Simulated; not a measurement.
# C5H5N: structure from calculated spectroscopic constants

These gas-phase data were calculated for one isomer of C5H5N at PBE-D3(BJ)/def2-SVP (harmonic, unscaled wavenumbers; equilibrium rotational constants with average atomic masses):

- rotational constants: 4.698, 3.606, 2.04 GHz
- all wavenumbers above 1500 cm⁻¹: 3205, 3188, 3101, 3094, 3082, 2275, 1653, 1599

Candidates:

(1) `C=CC(=C)C#N`, a singlet
(2) `c1ccncc1`, a singlet
(3) `N=C1C=CC=C1`, a singlet

Question: Which candidate do the data belong to?

Answer: Candidate (1). No mode falls between 3250 and 3800 cm⁻¹, where the N–H stretch of (3) would stand. The band at 2275 cm⁻¹ lies where the C≡N stretch is expected; (2) has no mode between 2050 and 2420 cm⁻¹.

The same quantities for all candidates:

```tsv
	rotational constants (GHz)	wavenumbers above 1500 cm⁻¹	E above the lowest, PBE-D3(BJ)/def2-SVP (kcal/mol)
(1)	4.698, 3.606, 2.04	3205, 3188, 3101, 3094, 3082, 2275, 1653, 1599	37.8
(2)	5.961, 5.736, 2.923	3136, 3129, 3115, 3077, 3073, 1596, 1593	0.0
(3)	8.118, 3.847, 2.61	3329, 3190, 3171, 3155, 3142, 1673, 1604, 1532	32.9
```

Each candidate is one conformer. Programs: an electronic-structure code.

Cost: 6 timed runs behind this (inputs of 11 atoms) took 6.9 to 87 s of wall time each (median 44 s), on 2 threads of Arm Neoverse V1. Launch command: `dft run input.yaml --threads 2 --pin off --max-ram 4350MiB --events-out events.jsonl --progress --plain --runs-dir runs`. The hosts were shared with other jobs. The program was a development build.
